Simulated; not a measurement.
# What a trial cell of Tl₃Re relaxes into

Level of theory: DFT PBE, scalar-relativistic, plane waves, PAW. Cutoff 420 eV, Γ-centred k mesh, Gaussian smearing, no spin polarisation in the final step.

Tl₃Re was placed on the Na3As structure type (P6_3/mmc, No. 194), with Re in place of As, Tl in place of Na, at a guessed volume.

```xyz
8
Lattice="5.3769 0.0000 0.0000 -2.6885 4.6565 0.0000 0.0000 0.0000 9.3936" Properties=species:S:1:pos:R:3 pbc="T T T"
Tl    0.0000    0.0000    2.3484
Tl    0.0000    0.0000    7.0452
Tl    0.0000    3.1044    5.4793
Tl    2.6885    1.5522    0.7825
Tl    0.0000    3.1044    8.6111
Tl    2.6885    1.5522    3.9143
Re    0.0000    3.1044    2.3484
Re    2.6885    1.5522    7.0452
```

Steps on the 6×6×2 mesh (8 atoms). 6 of 6 steps are shown, and the free energy counts from the last. Trial steps that were taken back and renewals of the plane-wave basis can be among the rows.

```tsv
step	ΔF (meV/atom)	V (Å³/atom)	P (GPa)	largest force component (eV/Å)
1	191.4	29.40	-7.85	0.826
2	14.7	25.50	-2.99	0.086
3	4.6	23.53	2.41	0.142
4	-1.1	24.25	0.04	0.021
5	-1.4	24.26	0.00	0.009
6	0.0	24.26	-0.04	0.009
```

A final relaxation ran on a 12×12×4 mesh. The relaxed crystal, P6_3/mmc (No. 194):

Space group P6_3/mmc (No. 194). a = 4.960 Å, b = 4.960 Å, c = 9.111 Å, α = 90.00°, β = 90.00°, γ = 120.00°
```tsv
atom	site	symmetry	x	y	z
Tl	2b	-6m2	0.0000	0.0000	0.2500
Tl	4f	3m.	0.3333	0.6667	0.5689
Re	2c	-6m2	0.3333	0.6667	0.2500
```

```yaml
Volume_per_atom: 24.26 Å³
Density: 13.68 g/cm³
Energy_over_the_elements: 0.95 eV/atom
Gap_on_the_12×12×4_mesh: 0 eV (a metal)
```

Energies over the elements count from the elements' standard structures at the same level, with no empirical corrections.

The final run used a 12×12×4 mesh on its 8-atom cell and 0.10 eV smearing. The k mesh leaves about 4 meV/atom of noise in metals. Spin–orbit coupling is left out.

A structure relaxed within its symmetry needn't be a true minimum.

Cost: 3 runs of about 4 core-minutes in all, on Arm Neoverse V2 (shared hosts).